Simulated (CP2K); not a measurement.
# AgAu under changes of volume

One of the cells (17.836 Å³/atom); the others are scaled copies at fixed shape and fractional positions:

```
CELL_PARAMETERS angstrom
2.91800 0.00000 0.00000
0.00000 2.91800 0.00000
0.00000 0.00000 4.18952
ATOMIC_POSITIONS crystal
Ag 0.00000 0.00000 0.00000
Au 0.50000 0.50000 0.50000
```

The cell was built by a generator and needn't be a form met in nature.

- Program: CP2K 2026.2
- Functional: PBE
- Potentials or basis: POTENTIAL_UZH Ag GTH-PBE-q11, Au GTH-PBE-q19; TZVP-MOLOPT-PBE-GTH basis
- Density cutoff: 8163 eV
- k mesh: 9 × 9 × 6
- Occupations: fermi-dirac, width 0.05 eV
- Spin: no spin polarisation

```csv
volume (Å³/atom),energy over the lowest point (meV/atom),pressure (GPa)
16.766,?,?
17.123,8.95,4.8
17.480,1.51,1.9
17.836,0.00,-0.5
18.193,3.67,-2.7
18.550,11.85,-4.6
18.906,23.95,-6.2
```

What does the run at 16.766 Å³/atom give?

Energy over the lowest point 23.19 meV/atom; pressure 8.0 GPa.

Worked out: A Birch-Murnaghan fit of order 3 (a polynomial in V^(-2/3)) to the other rows has its minimum at 17.76 Å³/atom with B0 = V·E''(V) = 119 GPa and B' = 5.7 at fixed shape and positions, which overstates the stiffness. It gives 23.18 meV/atom at 16.766 Å³/atom, against the run's 23.19, and -dE/dV = 8.1 GPa, against 8.0.

Energies are extrapolated to zero smearing.

Caveats: the basis of atomic orbitals isn't converged, which shifts pressures, moduli and gaps.

Run times: 7 timed runs behind this (PBE single point; inputs of 2 atoms) needed 77 s to 1.9 min of wall time each (median 1.7 min), on one thread of Arm Neoverse V2. Launch command: `OMP_NUM_THREADS=1 cp2k.psmp -i agau_eos.inp -o agau_eos.out`. The hosts were shared with other jobs, which can slow a run.
